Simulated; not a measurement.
```yaml
crystal:
  lattice:
    - [0.0, 3.5362861085, 3.5362861085]
    - [3.5362861085, 0.0, 3.5362861085]
    - [3.5362861085, 3.5362861085, 0.0]
  atoms:
    - { symbol: Cs, position: [0.5, 0.5, 0.5] }
    - { symbol: Cl, position: [0.0, 0.0, 0.0] }
basis:
  ecutwfc: 420
  ecutrho_ratio: 4
kpoints:
  mp_grid: { grid: [8, 8, 8] }
hamiltonian:
  xc: pbesol
scf:
  occupations: { method: gaussian, width: 0.05 }
output:
  forces: true
  stress: true
  eigenvalues: true
```

**Question.** What does this input ask for?

**Answer.** It asks for a single-point calculation of CsCl with PBEsol (scalar-relativistic), a cutoff of 420 eV (density cutoff 4 times that), a Γ-centred 8×8×8 mesh and Gaussian smearing of 0.05 eV, without spin polarisation. Forces, stress and eigenvalues are wanted.

**Question.** How large is the problem?

**Answer.** 16 valence electrons, 1759 plane waves at Γ, 48 symmetry operations and 29 irreducible k-points; it took 6 SCF iterations in all.

Launched as:
```sh
dft run input.yaml --threads 4 --pin off --max-ram 8192MiB --backend cpu --events-out ev --progress --plain --runs-dir out
```

**Question.** About how long does the run take on 4 threads of Arm Neoverse V1 (shared host), and how much memory does it need?

**Answer.** About 0.76 s, with a peak of 0.37 GiB.

The start was a prototype's sites filled with these elements; the Crystallography Open Database holds the compound in this structure.
